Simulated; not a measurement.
Trial structure of As2S3, not yet relaxed:

Space group Pmm2 (No. 25). a = 4.169 Å, b = 4.230 Å, c = 7.292 Å, α = 90.00°, β = 90.00°, γ = 90.00°
| atom | site | symmetry | x | y | z |
| --- | --- | --- | --- | --- | --- |
| As | 1b | mm2 | 0.0000 | 0.5000 | 0.0035 |
| As | 1d | mm2 | 0.5000 | 0.5000 | 0.4950 |
| S | 1c | mm2 | 0.5000 | 0.0000 | 0.8142 |
| S | 1c | mm2 | 0.5000 | 0.0000 | 0.1564 |
| S | 1a | mm2 | 0.0000 | 0.0000 | 0.3589 |

Method: DFT PBE, scalar-relativistic, plane waves, PAW. Cutoff 420 eV; k points 4×4×4 on the computed 5-atom cell (Γ-centred); Gaussian smearing, width 0.10 eV; no spin polarisation.

Energies over the elements count from the elements' standard structures at the same level, with no fitted energy shifts.

Q: What does a single point on this coarse mesh give?

A: The pressure is -9.6 GPa (the mean over three directions, positive in compression), the largest force is 0.49 eV/Å, and the energy is +1.09 eV/atom against the elements. The shortest distance is 2.50 Å.

Q: How much does it gain on relaxing, and where does it end?

A: Relaxing gains about 0.82 eV/atom (the start's value is from the coarse mesh, so the gain is rough) in 38 ionic steps and ends at +0.28 eV/atom on the finer mesh. The symmetry stays Pmm2 (No. 25). The volume per atom shrinks by 9.6 %, from 25.7 to 23.2 Å³. The shortest distance goes from 2.50 Å (S–S) to 2.40 Å (As–S). Conventional cell: a = 3.265 Å, b = 3.343 Å, c = 10.649 Å. Around As on its first site lie 4 S at 2.54 Å; As on its second site is surrounded by 2 S at 2.40 Å and 4 S at 2.62 Å; S on its first site has 2 As at 2.40 Å, 7 S at 3.26–3.55 Å and 4 As at 3.46 Å; 2 more sites not described.

The last run used a 12×12×4 mesh (in the run's order of axes) for its 5-atom cell and Gaussian smearing of 0.10 eV. Weakly bound directions are ill-defined at this level, which has no dispersion term. The reference forms of As and S are held partly by dispersion forces, which this level lacks. The relaxation can't lower the symmetry of the start. Symmetry constrained the relaxation, so the result can be a saddle point. Another cell of As2S3 relaxed alike, in P-3m1, lies 0.35 eV/atom lower, so this cell isn't the stable form at this level.

Wall times with 5 atoms in the input, where recorded: PBE single point, 6.8 s; PBE cell relaxation (4 runs), 31 s to 6.3 min each. They ran on one thread of Arm Neoverse V2. Launch command: `dft run input.yaml --threads 1 --pin off --max-ram 2560MiB --backend cpu --events-out ev --progress --plain --runs-dir out`. The times give a sense of scale, and aren't a controlled comparison. The hosts were shared, so the times are rough. The program was a development build.
